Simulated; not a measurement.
The calculation used DFT PBE, scalar-relativistic, plane waves, PAW. All cells share a 420 eV cutoff and Γ-centred k meshes spaced at most about 0.3 Å⁻¹ (about 0.25 or finer for metals, 2π included). No spin polarisation.

These are static total energies at zero pressure.

Two relaxed structures of LaAg4O2:

A.

```yaml
crystal:
  lattice:
    - [2.84952, -3.86458, 0.00000]
    - [2.84952, 3.86458, 0.00000]
    - [-1.34337, 0.00000, 6.16614]
  atoms:
    - { symbol: La, position: [0.00000, 0.00000, 0.50000] }
    - { symbol: Ag, position: [0.58502, 0.22480, 0.17905] }
    - { symbol: Ag, position: [0.77520, 0.41498, 0.82095] }
    - { symbol: Ag, position: [0.41498, 0.77520, 0.82095] }
    - { symbol: Ag, position: [0.22480, 0.58502, 0.17905] }
    - { symbol: O, position: [0.00000, 0.50000, 0.50000] }
    - { symbol: O, position: [0.50000, 0.00000, 0.50000] }
```

B.

```yaml
crystal:
  lattice:
    - [1.82528, 1.05382, 11.13955]
    - [-1.82528, 1.05382, 11.13955]
    - [0.00000, -2.10765, 11.13955]
  atoms:
    - { symbol: La, position: [0.00000, 0.00000, 0.00000] }
    - { symbol: Ag, position: [0.13971, 0.13971, 0.13971] }
    - { symbol: Ag, position: [0.86029, 0.86029, 0.86029] }
    - { symbol: Ag, position: [0.41818, 0.41818, 0.41818] }
    - { symbol: Ag, position: [0.58182, 0.58182, 0.58182] }
    - { symbol: O, position: [0.29777, 0.29777, 0.29777] }
    - { symbol: O, position: [0.70223, 0.70223, 0.70223] }
```

Question: Which form is favoured at zero pressure, and by what margin per atom?

Answer: B is lower, by 232 meV/atom. A has space group C2/m (No. 12), 19.4 Å³/atom and no gap on its mesh; B has space group R-3m (No. 166), 18.4 Å³/atom and no gap. Counting Ag or La atoms around O (for each partner element, those within 1.25 times its shortest distance or 1.15 times the sum of covalent radii, where it is the nearest in units of that sum or under 1.3; a plus sign parts groups by distance over the sum of covalent radii), A has O 2+4 and B has O 3+3. The denser one is the lower, and pressure would at first widen the difference. In A, La has 4 O at 2.40 Å, 4 Ag at 3.17 Å and 8 Ag at 3.65–3.82 Å; around Ag lie 2 O at 2.44–2.56 Å, 3 Ag at 2.71–2.78 Å, 2 Ag at 3.05 Å, 1 La at 3.17 Å and 2 La at 3.65–3.82 Å; around O lie 2 La at 2.40 Å, 4 Ag at 2.44–2.56 Å and 2 O at 2.85 Å. In B, around La lie 6 O at 2.42 Å, 6 Ag at 3.53 Å and 6 La at 3.65 Å; Ag on its first site has 6 Ag at 2.77–2.79 Å; around O lie 3 La at 2.42 Å and 3 Ag at 2.67 Å; 1 more site not described. Both come from invented guesses.

In C2/m, R-3m an odd number of electrons in the primitive cell allows no gap without spin; a larger cell or a magnetic state could open one. A magnetic state wasn't ruled out in cells without spin, among them C2/m, R-3m. Cells relaxed within their symmetry can be saddle points.
